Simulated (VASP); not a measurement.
**VASP 6.6.1 run: ScAlN2**

INCAR

```
ENCUT = 520
ISIF = 2
GGA = PE
IBRION = -1
ISMEAR = -1
NELM = 86
NSW = 0
LCHARG = .FALSE.
ALGO = All
LASPH = .TRUE.
SIGMA = 0.02
LREAL = .FALSE.
EDIFF = 1E-7
NBANDS = 24
PREC = Accurate
LWAVE = .FALSE.
```

KPOINTS

```
KPOINTS created by Atomic Simulation Environment
0
Gamma
12 12 6
0 0 0
```

POSCAR

```
Al Sc N
 1.0000000000000000
     3.3342578767054487   -0.0000000000288675    0.0000000000000000
    -1.6671289383277244    2.8875520240097154    0.0000000000000000
     0.0000000000000000    0.0000000000000000    5.1852430467000001
 Al  Sc  N
   1   1   2
Cartesian
  0.0000000000166665  1.9250346826635210 -0.0033719471298004
  1.6671289383610577  0.9625173413173268  2.5177234774288193
  0.0000000000166665  1.9250346826635210  1.8772706283074652
  1.6671289383610577  0.9625173413173268  4.6825531731185182
```

The recommended PBE PAW datasets give the neutral cell 24 valence electrons.

Command

```
mpirun -np 1 vasp_std
```

How does this run end, and what does it give?

It converged. Results: gap between bands v and c on the k mesh 3.19 eV; least direct gap on the k mesh 3.19 eV; pressure 1.3 GPa; largest force 0.13 eV/Å. Band v is the last that the valence electrons fill when counted band by band, and c is the next.

OSZICAR

```
N       E                     dE             d eps       ncg     rms           ort
DAV:   1     0.230708549643E+03    0.23071E+03   -0.13073E+04  2400   0.116E+03
DAV:   2    -0.195299143880E+02   -0.25024E+03   -0.23637E+03  2400   0.322E+02
DAV:   3    -0.394129681243E+02   -0.19883E+02   -0.19457E+02  2400   0.975E+01
DAV:   4    -0.399927075585E+02   -0.57974E+00   -0.57910E+00  2400   0.167E+01
DAV:   5    -0.400101710385E+02   -0.17463E-01   -0.17463E-01  2400   0.284E+00
SDA:   6    -0.166966779251E+02    0.23313E+02   -0.17463E-01  2400   0.683E+02   0.000E+00
CGA:   7    -0.302737884486E+02   -0.13577E+02   -0.13571E+02  2400   0.749E+01  -0.198E+01
CGA:   8    -0.316341325534E+02   -0.13603E+01   -0.13604E+01  2400   0.240E+01   0.335E-01
CGA:   9    -0.321001541283E+02   -0.46602E+00   -0.46616E+00  2400   0.116E+01   0.181E-01
CGA:  10    -0.323299961964E+02   -0.22984E+00   -0.22984E+00  2400   0.247E+00   0.331E-03
CGA:  11    -0.323701735806E+02   -0.40177E-01   -0.40213E-01  2400   0.544E-01   0.335E-03
CGA:  12    -0.323833049463E+02   -0.13131E-01   -0.13133E-01  2400   0.176E-01  -0.613E-04
CGA:  13    -0.323875821284E+02   -0.42772E-02   -0.42788E-02  2400   0.527E-02  -0.340E-04
CGA:  14    -0.323888887871E+02   -0.13067E-02   -0.13068E-02  2400   0.123E-02  -0.254E-05
CGA:  15    -0.323891800682E+02   -0.29128E-03   -0.29135E-03  2400   0.306E-03  -0.217E-05
CGA:  16    -0.323892758247E+02   -0.95757E-04   -0.96475E-04  2400   0.827E-04  -0.680E-05
CGA:  17    -0.323892981650E+02   -0.22340E-04   -0.22416E-04  2400   0.230E-04  -0.135E-05
CGA:  18    -0.323893054130E+02   -0.72480E-05   -0.71733E-05  2400   0.618E-05   0.824E-06
CGA:  19    -0.323893072719E+02   -0.18588E-05   -0.18326E-05  2400   0.147E-05   0.523E-06
CGA:  20    -0.323893077556E+02   -0.48372E-06   -0.46697E-06  2400   0.458E-06   0.323E-06
SDA:  21    -0.323893079081E+02   -0.15250E-06   -0.14935E-06  2400   0.144E-06   0.151E-06
CGA:  22    -0.323893080003E+02   -0.92256E-07   -0.92322E-07  2400   0.105E-06  -0.162E-07
   1 F= -.32389308E+02 E0= -.32389308E+02  d E =-.623734E-12
```

Standard output (part)

```
POSCAR found type information on POSCAR AlScN
 POSCAR found :  3 types and       4 ions
 LDA part: xc-table for (Slater+PW92), standard interpolation
 POSCAR, INCAR and KPOINTS ok, starting setup
 WAVECAR not read
 entering main loop
 gam= 0.000 g(H,U,f)=  0.392E+02 0.291E+02 0.288E-10 ort(H,U,f) = 0.000E+00 0.000E+00 0.000E+00
 gam= 0.000 trial= 0.400  step=  0.3972 mean=  0.4000
 gam= 0.110 g(H,U,f)=  0.625E+01 0.124E+01 0.100E-10 ort(H,U,f) =-0.911E+01 0.713E+01 0.523E-10
 gam= 0.110 trial= 0.400  step=  0.3742 mean=  0.3997
 gam= 0.321 g(H,U,f)=  0.217E+01 0.237E+00 0.244E-13 ort(H,U,f) =-0.850E+00 0.884E+00 0.514E-13
 gam= 0.321 trial= 0.397  step=  0.3859 mean=  0.3972
 gam= 0.484 g(H,U,f)=  0.110E+01 0.579E-01 0.770E-14 ort(H,U,f) =-0.232E+00 0.250E+00 0.684E-13
 gam= 0.484 trial= 0.396  step=  0.3923 mean=  0.3960
 gam= 0.213 g(H,U,f)=  0.241E+00 0.646E-02 0.214E-15 ort(H,U,f) =-0.281E-01 0.284E-01 0.479E-14
 gam= 0.213 trial= 0.396  step=  0.3250 mean=  0.3957
 gam= 0.220 g(H,U,f)=  0.505E-01 0.391E-02 0.739E-15 ort(H,U,f) =-0.385E-02 0.419E-02 0.718E-14
 gam= 0.220 trial= 0.389  step=  0.4820 mean=  0.3886
 gam= 0.323 g(H,U,f)=  0.158E-01 0.173E-02 0.198E-14 ort(H,U,f) =-0.295E-02 0.289E-02 0.846E-14
 gam= 0.323 trial= 0.398  step=  0.4881 mean=  0.3980
 gam= 0.300 g(H,U,f)=  0.472E-02 0.550E-03 0.230E-15 ort(H,U,f) =-0.132E-02 0.129E-02 0.140E-14
 gam= 0.300 trial= 0.407  step=  0.4967 mean=  0.4070
...
```

On sound settings PBE gives a gap of 3.19 eV on its mesh and a pressure of 1.3 GPa for the intended cell.

The VASP run behind this (4 atoms in its input) took 64 s on one MPI rank of Intel Xeon 6975P-C. The host was shared with other jobs.
